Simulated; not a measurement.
Input

```yaml
crystal:
  lattice:
    - [2.4935221377, 0.0, 0.0]
    - [-1.2467610688, 2.1594535162, 0.0]
    - [0.0, 0.0, 4.0277847465]
  atoms:
    - { symbol: Co, position: [0.3333333333, 0.6666666667, 0.25], spin: 1.69, spin_axis: [0, 0, 1] }
    - { symbol: Co, position: [0.6666666667, 0.3333333333, 0.75], spin: 1.69, spin_axis: [0, 0, 1] }
hamiltonian:
  xc: pbe
  pseudopotentials:
    kind: paw_fr
    paw:
      Co: "pseudopotentials/Co.paw"
basis:
  ecutwfc: 420
  fft_grid_basis: typed
kpoints:
  mp_grid: { grid: [14, 14, 8], shift: [0, 0, 0] }
magnetization:
  noncollinear: true
  spin_orbit: true
scf:
  occupations: { method: fermi_dirac, width: 0.05 }
```

and its output:

```
Engine: dft, x86_64-unknown-linux-gnu
Pseudopotentials: kind: paw_fr
Pseudopotential: Co, paw_fr, valence charge 17, recommended cutoff 420 eV (normal) 
Functional definition: PBE
  parameter kappa = 0.804
  parameter beta = 0.06672455060314922
  exchange = pbe_x(kappa = kappa, mu = beta*pi^2/3)
  correlation = pbe_c(beta = beta)
Crystal: 2 atoms, lattice volume = 21.688 Å³
Basis set: ecut = 420 eV, 403 PW (Γ)
Bands: 42, of which v1, the nominal top of the filled ones, is band 34 counted from 1 (33 counted from 0)
Symmetry: 12 space group operations + 12 with time reversal
Magnetic group: BNS 194.270 (UNI 1500), of the structure as read, at distance tolerance 2.8e-5 Å
k-points: 120 of 1568 (time reversal used)
Projection manifold: j_resolved (fully-relativistic pseudo-atomic orbitals)
Non-local potential: Co, projectors of the file, l = 0: 3, l = 1: 4, l = 2: 6, l = 3: 2
PAW form: soft (Blöchl's): semilocal exchange-correlation on the pseudo side does not see the compensation charge
PAW one-centre angular grid: Co, 590 points (default); XC on 64 Gauss nodes
Initial density: superposition of atomic densities (chi_scale 0.1, normalization cell)
Starting moments: Σ|m| = 3.38 μB on 2 of 2 sites
Initial wavefunctions: pseudopotential atomic-orbital guess
Functional: x = pbe(κ = 0.804, μ = 0.2195149727645171), c = pbe(β = 0.06672455060314922)
iter 1 solved again at ethr=6.78e-4 eV; its pass at ethr=3.10e-3 eV (dr2=2.30e-1 eV) is discarded
SCF iter   1: F=—  HF=-10252.696293 eV  |F-HF|=—  |Δ(HF+E_count)|=         —  Δρ=6.18e-2  dr2=2.49e-1  dr2_m=1.90e-1  ethr=6.78e-4  |M|=3.10e0 ∫|m|=3.18e0 μB  |m|>n=0.0e0 m-floor=0.0e0 τ_xc=1.6e-15 mc-row=0.0e0  β_m=1.00  ⟨swp⟩=1.1  Hψ=31443  notcnv=0
eigensolver tolerance schedule calibrated: the retry pair's looser diagonalisation under-reported the residual by θ = 0.07 (0.11/decade); ethr = c·dr2/N_el runs at the constant in force after the calibration composes with the one it found (an armed cap, an earlier calibration), c = 7.8e-2
SCF iter   2: F=—  HF=-10252.707573 eV  |F-HF|=—  |Δ(HF+E_count)|=   1.13e-2  Δρ=1.91e-2  dr2=4.13e-2  dr2_m=1.82e-2  ethr=5.72e-4  |M|=3.08e0 ∫|m|=3.31e0 μB  |m|>n=0.0e0 m-floor=0.0e0 τ_xc=7.2e-5 mc-row=0.0e0  β_m=1.00  ⟨swp⟩=2.4  Hψ=8568  notcnv=0  defer=5
SCF iter   3: F=—  HF=-10252.721133 eV  |F-HF|=—  |Δ(HF+E_count)|=   1.36e-2  Δρ=7.13e-3  dr2=3.62e-3  dr2_m=2.53e-3  ethr=9.47e-5  |M|=3.08e0 ∫|m|=3.36e0 μB  |m|>n=0.0e0 m-floor=0.0e0 τ_xc=1.2e-4 mc-row=0.0e0  β_m=1.00  ⟨swp⟩=2.0  Hψ=8936  notcnv=0  defer=65
SCF iter   4: F=—  HF=-10252.753515 eV  |F-HF|=—  |Δ(HF+E_count)|=   3.24e-2  Δρ=3.54e-3  dr2=8.20e-4  dr2_m=6.24e-4  ethr=8.31e-6  |M|=3.09e0 ∫|m|=3.39e0 μB  |m|>n=0.0e0 m-floor=0.0e0 τ_xc=1.6e-4 mc-row=0.0e0  β_m=1.00  ⟨swp⟩=2.0  Hψ=9954  notcnv=0  defer=73
SCF iter   5: F=—  HF=-10252.776774 eV  |F-HF|=—  |Δ(HF+E_count)|=   2.33e-2  Δρ=3.17e-3  dr2=6.64e-4  dr2_m=5.01e-4  ethr=1.88e-6  |M|=3.10e0 ∫|m|=3.41e0 μB  |m|>n=0.0e0 m-floor=0.0e0 τ_xc=1.9e-4 mc-row=0.0e0  β_m=1.00  ⟨swp⟩=2.0  Hψ=8633  notcnv=0  defer=73
SCF iter   6: F=—  HF=-10252.789495 eV  |F-HF|=—  |Δ(HF+E_count)|=   1.27e-2  Δρ=2.64e-3  dr2=2.20e-4  dr2_m=3.46e-4  ethr=1.53e-6  |M|=3.11e0 ∫|m|=3.43e0 μB  |m|>n=0.0e0 m-floor=0.0e0 τ_xc=2.1e-4 mc-row=0.0e0  β_m=1.00  ⟨swp⟩=2.0  Hψ=8981  notcnv=0  defer=73
SCF iter   7: F=—  HF=-10252.796669 eV  |F-HF|=—  |Δ(HF+E_count)|=   7.17e-3  Δρ=2.13e-3  dr2=4.19e-5  dr2_m=2.25e-4  ethr=5.05e-7  |M|=3.12e0 ∫|m|=3.44e0 μB  |m|>n=0.0e0 m-floor=0.0e0 τ_xc=2.2e-4 mc-row=0.0e0  β_m=1.00  ⟨swp⟩=2.0  Hψ=9026  notcnv=0  defer=73
SCF iter   8: F=—  HF=-10252.800765 eV  |F-HF|=—  |Δ(HF+E_count)|=   4.10e-3  Δρ=1.74e-3  dr2=2.34e-7  dr2_m=1.51e-4  ethr=9.63e-8  |M|=3.13e0 ∫|m|=3.46e0 μB  |m|>n=0.0e0 m-floor=0.0e0 τ_xc=2.3e-4 mc-row=0.0e0  β_m=0.30  ⟨swp⟩=2.0  Hψ=9088  notcnv=0  defer=73
Mixer restart at iter 8: flushing history
spin-set hold released at iteration 8 (site moments contracting): the magnetisation degrees of freedom join the quasi-Newton model from the next iteration; the mixer history was flushed
SCF iter   9: F=—  HF=-10252.803614 eV  |F-HF|=—  |Δ(HF+E_count)|=   2.85e-3  Δρ=2.51e-3  dr2=9.75e-7  dr2_m=3.12e-4  ethr=2.30e-10  |M|=3.14e0 ∫|m|=3.46e0 μB  |m|>n=0.0e0 m-floor=0.0e0 τ_xc=2.4e-4 mc-row=0.0e0  β_m=0.59  ⟨swp⟩=4.2  Hψ=17763  notcnv=0
SCF iter  10: F=—  HF=-10252.806817 eV  |F-HF|=—  |Δ(HF+E_count)|=   3.20e-3  Δρ=2.69e-3  dr2=3.40e-6  dr2_m=3.59e-4  ethr=5.37e-10  |M|=3.16e0 ∫|m|=3.50e0 μB  |m|>n=0.0e0 m-floor=0.0e0 τ_xc=2.6e-4 mc-row=0.0e0  β_m=0.82  ⟨swp⟩=4.0  Hψ=15077  notcnv=0  defer=75
SCF iter  11: F=—  HF=-10252.806949 eV  |F-HF|=—  |Δ(HF+E_count)|=   1.32e-4  Δρ=1.62e-3  dr2=3.02e-4  dr2_m=4.29e-7  ethr=5.37e-10  |M|=3.17e0 ∫|m|=3.51e0 μB  |m|>n=0.0e0 m-floor=0.0e0 τ_xc=2.7e-4 mc-row=0.0e0  β_m=0.55  ⟨swp⟩=4.0  Hψ=14612  notcnv=0  defer=75
SCF iter  12: F=—  HF=-10252.806887 eV  |F-HF|=—  |Δ(HF+E_count)|=   6.25e-5  Δρ=4.22e-4  dr2=2.07e-5  dr2_m=7.83e-7  ethr=5.37e-10  |M|=3.17e0 ∫|m|=3.51e0 μB  |m|>n=0.0e0 m-floor=0.0e0 τ_xc=2.7e-4 mc-row=0.0e0  β_m=0.43  ⟨swp⟩=4.0  Hψ=14680  notcnv=0  defer=75
SCF iter  13: F=—  HF=-10252.806884 eV  |F-HF|=—  |Δ(HF+E_count)|=   3.13e-6  Δρ=7.44e-5  dr2=6.58e-7  dr2_m=1.94e-7  ethr=5.37e-10  |M|=3.17e0 ∫|m|=3.51e0 μB  |m|>n=0.0e0 m-floor=0.0e0 τ_xc=2.6e-4 mc-row=0.0e0  β_m=0.71  ⟨swp⟩=3.0  Hψ=10668  notcnv=0  defer=75
SCF iter  14: F=-10252.806884 eV  HF=-10252.806884 eV  |F-HF|=5.44e-10  |Δ(HF+E_count)|=   4.62e-8  Δρ=6.21e-6  dr2=2.49e-9  dr2_m=1.95e-9  ethr=2.30e-10  |M|=3.17e0 ∫|m|=3.51e0 μB  |m|>n=0.0e0 m-floor=0.0e0 τ_xc=2.6e-4 mc-row=0.0e0  ⟨swp⟩=1.2  Hψ=14390  notcnv=0
SCF 1 converged in 14 iterations: F = -10252.806884 eV  dr2 = 2.49e-9
SCF converged after 14 iterations
Magnetization: |M| = 3.1727 μB,  M = (+0.0000, +0.0000, +3.1727) μB
Absolute magnetization: 3.5097 μB (∫|m|, with the PAW one-centre terms)
  site 0: m = (+0.0000, -0.0000, +1.6635) μB, |m| = 1.6635 μB  (R = 1.02 Å)
  site 1: m = (+0.0000, -0.0000, +1.6635) μB, |m| = 1.6635 μB  (R = 1.02 Å)
Free energy (F): -10252.806884 eV
Harris-Foulkes:  -10252.806884 eV  (|F-HF|=5.44e-10)
Internal energy: -10252.790628 eV  (E = F + TS)
E sigma→0 (E₀):  -10252.798756 eV
Entropy (-TS):   -0.016256 eV (-8.128 meV/atom)
Fermi energy:    18.711412 eV
--- Per-component energies (eV) ---
  E_band       = -487.574621
  E_kinetic    = 907.314094
  E_local      = -5663.413608  (includes V_loc(G=0)·N_el)
  E_nonlocal   = 907.960537
  E_hartree    = 2373.934216
  E_xc         = -318.037817
  E_vxc        = -410.410731  (∫ρ·V_xc dr)
  E_paw        = -3030.567263  (= ΣΔE_a)
  E_vpaw       = -976.888657  (= ΣTr[D̂ρ^β])
  E_aug_tail   = 0.000160  (compensation charges beyond the density's cutoff)
  E_ewald      = -5429.980947
  E_smearing   = -0.016256  (= −TS)
  E_closure    = -0.000000  (closes the sum)
  Σ components = -10252.806884   (vs F -10252.806884, Δ=0.00e0)
```

The run behind this (2 atoms in its input) took 57 s on one thread (processor not recorded). The program was a development build.
